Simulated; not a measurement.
MgSe built on the h-MgO prototype, relaxed with r2SCAN. Space group P6_3/mmc (No. 194), hexagonal; a = 4.503 Å, c = 5.598 Å in the conventional setting, 24.58 Å³ an atom. Mg has 5 Se at 2.60–2.80 Å; Se has 5 Mg at 2.60–2.80 Å.

The axes x, y and z are those of this cell:
```
Mg Se
1.0
     4.50291    0.00000    0.00000
    -2.25146    3.89964    0.00000
     0.00000    0.00000    5.59837
Mg Se
2 2
Direct
  0.33333 0.66667 0.25000
  0.66667 0.33333 0.75000
  0.66667 0.33333 0.25000
  0.33333 0.66667 0.75000
```

Unstrained: The PBE gap is direct at Γ: 2.036 eV. The r2SCAN gap is direct at Γ: 2.675 eV. The HSE06 gap is direct at Γ: 2.916 eV. Meshes: PBE 6×6×6, r2SCAN 6×6×6, HSE06 6×6×4. Strains are changes of length per length. After each strain the atoms were relaxed again with r2SCAN within the symmetry that the strain leaves, so tilts or polar shifts that break it weren't tested; points keep the names that they have in the unstrained zone. (Calculated; spin-unpolarised; the phase may be known or hypothetical.)

Question: Apply uniaxial +2.29 % along z, other directions held. How far does the gap move, against the unstrained cell?

Answer: PBE: the gap goes from 2.036 to 1.889 eV (-0.147 eV); with r2SCAN the top three valence levels at Γ, grouped 1+2 from the top over 963 meV, become 1+2 over 1029 meV. r2SCAN: the gap goes from 2.675 to 2.569 eV (-0.106 eV). HSE06: the gap goes from 2.916 to 2.790 eV (-0.126 eV). The r2SCAN energy rises by 3.1 meV an atom.

Question: Estimate what isotropic +5.82 % on every length does to the gap.

Answer: PBE: the gap goes from 2.036 to 1.390 eV (-0.646 eV); with r2SCAN the top three valence levels at Γ, grouped 1+2 from the top over 963 meV, become 1+2 over 763 meV. r2SCAN: the gap goes from 2.675 to 2.041 eV (-0.634 eV). The r2SCAN energy rises by 105.1 meV an atom.

Spin-orbit coupling is left out.

The meshes of the hybrids are coarse, so their gaps aren't converged to the digits shown.

The splittings at Γ are without spin-orbit coupling, which regroups them where it is of like size or larger.

Run times: 11 timed runs behind this (inputs of 4 atoms) took 3.2 s to 6.1 min of wall time each (median 16 s), on 2 to 4 threads of Intel Xeon at 2.5 GHz (Skylake/Cascade Lake), where recorded. For example: PBE single point (2 runs), 3.2 to 3.3 s each on 4 threads; r2SCAN single point (3 runs), 7.5 to 16 s each on 2 to 4 threads; PBE band structure, 13 s on 2 threads; PBE relaxation, 25 s on 2 threads; r2SCAN relaxation, 40 s on 2 threads; HSE06 single point (2 runs), 2.2 to 6.1 min each on 2 to 4 threads. The times give a sense of scale, and aren't a controlled comparison. Some hosts were shared with other jobs. The program was a development build.
